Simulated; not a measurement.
# BaThO3 (perovskite): other levels of theory at one geometry

One table from this session's results is given with a row withheld; the runs are named, their logs left out.

Computed with an electronic-structure code (DFT at several levels, plane waves, PAW, unless a step's input says otherwise).

**The starting structure**

It takes space group Pm-3m (No. 221, cubic). Conventional cell: a = 4.593 Å, b = 4.593 Å, c = 4.593 Å, α = 90.00°, β = 90.00°, γ = 90.00°. Ba (site symmetry m-3m) has 12 O at 3.25 Å as nearest neighbours. Th (site symmetry m-3m) is surrounded by 6 O at 2.30 Å. O (site symmetry 4/mmm) has 2 Th at 2.30 Å and 4 Ba at 3.25 Å as nearest neighbours.

As a file:

```cif
data_structure
_symmetry_space_group_name_H-M 'P 1'
_symmetry_Int_Tables_number 1
_cell_length_a 4.5929
_cell_length_b 4.5929
_cell_length_c 4.5929
_cell_angle_alpha 90.000
_cell_angle_beta 90.000
_cell_angle_gamma 90.000
_cell_volume 96.88
loop_
_atom_site_label
_atom_site_type_symbol
_atom_site_fract_x
_atom_site_fract_y
_atom_site_fract_z
_atom_site_occupancy
Ba1 Ba 0.00000 0.00000 0.00000 1
Th1 Th 0.50000 0.50000 0.50000 1
O1 O 0.00000 0.50000 0.50000 1
O2 O 0.50000 0.50000 0.00000 1
O3 O 0.50000 0.00000 0.50000 1
```

An earlier run at PBE left this cell at 19.377 Å³/atom and 0.00 GPa (6×6×6 mesh), mesh gap 3.21 eV.

Levels to run: PBE+SOC; r²SCAN; PBEsol; LDA; HSE06. Hardware: 4 threads of an x86-64 CPU, shared host.

Set-up of the first run:

Input file input.yaml:

```yaml
crystal:
  lattice:
    - [4.5928556391, 0.0, 0.0]
    - [0.0, 4.5928556391, 0.0]
    - [0.0, 0.0, 4.5928556391]
  atoms:
    - { symbol: Ba, position: [0.0, 0.0, 0.0] }
    - { symbol: Th, position: [0.5, 0.5, 0.5] }
    - { symbol: O, position: [0.0, 0.5, 0.5] }
    - { symbol: O, position: [0.5, 0.5, 0.0] }
    - { symbol: O, position: [0.5, 0.0, 0.5] }
basis:
  ecutwfc: 420
  ecutrho_ratio: 4
kpoints:
  mp_grid: { grid: [6, 6, 6] }
hamiltonian:
  xc: pbe
scf:
  occupations: { method: gaussian, width: 0.05 }
output:
  forces: true
  stress: true
  eigenvalues: true
  populations: true
  hubbard: { sites: [{ species: Th, l: f }] }
  dos: { projected: true, de: 0.02 }
magnetization:
  noncollinear: true
  spin_orbit: true
```

Launch:

```
$ dft run input.yaml --threads 4 --pin off --max-ram 6144MiB --backend cpu --events-out ev --progress --plain --runs-dir out
```

Among the steps run: PBE+SOC; r²SCAN; PBEsol; LDA; HSE06.

One of the session's tables, all rows but one given; the rest of the session is left out.

| level | gap on the mesh (eV) | pressure (GPa) |
| --- | --- | --- |
| PBE | 3.21 | 0.0 |
| LDA | 2.99 | -6.3 |
| PBEsol | ? | ? |
| PBE+SOC | 2.70 | -0.2 |
| r²SCAN | 3.74 | -1.4 |
| HSE06 | 4.61 | -2.2 |

Q: Estimate the row for PBEsol from the others.

As computed: gap on the mesh (eV): 3.04; pressure (GPa): -3.7. In the column «gap on the mesh (eV)» it lies between LDA (2.99) and PBE (3.21).

The pressure runs from -6.3 GPa (LDA) to 0.0 GPa (PBE); a negative pressure means that level wants a smaller cell, a positive one a larger cell. The gap is widest with HSE06 (4.61 eV) and narrowest with PBE+SOC (2.70 eV). Total energies of different levels have different zeros and can't be compared.

Caveats from the session: Warnings in the runs' records: stress scf threshold loose, stress exchange threshold loose.

Wall times with 5 atoms in the input: LDA single point, 0.52 s; PBEsol single point, 0.54 s; r2SCAN single point, 1.2 s; PBE single point with spin-orbit coupling, 2.5 s; PBE single point, 6.3 s; HSE06 single point, 9.7 s. They ran on 4 threads of AMD EPYC 9R45 (Zen 5). This isn't a like-for-like benchmark. The machines were shared with other jobs. The program was a development build.
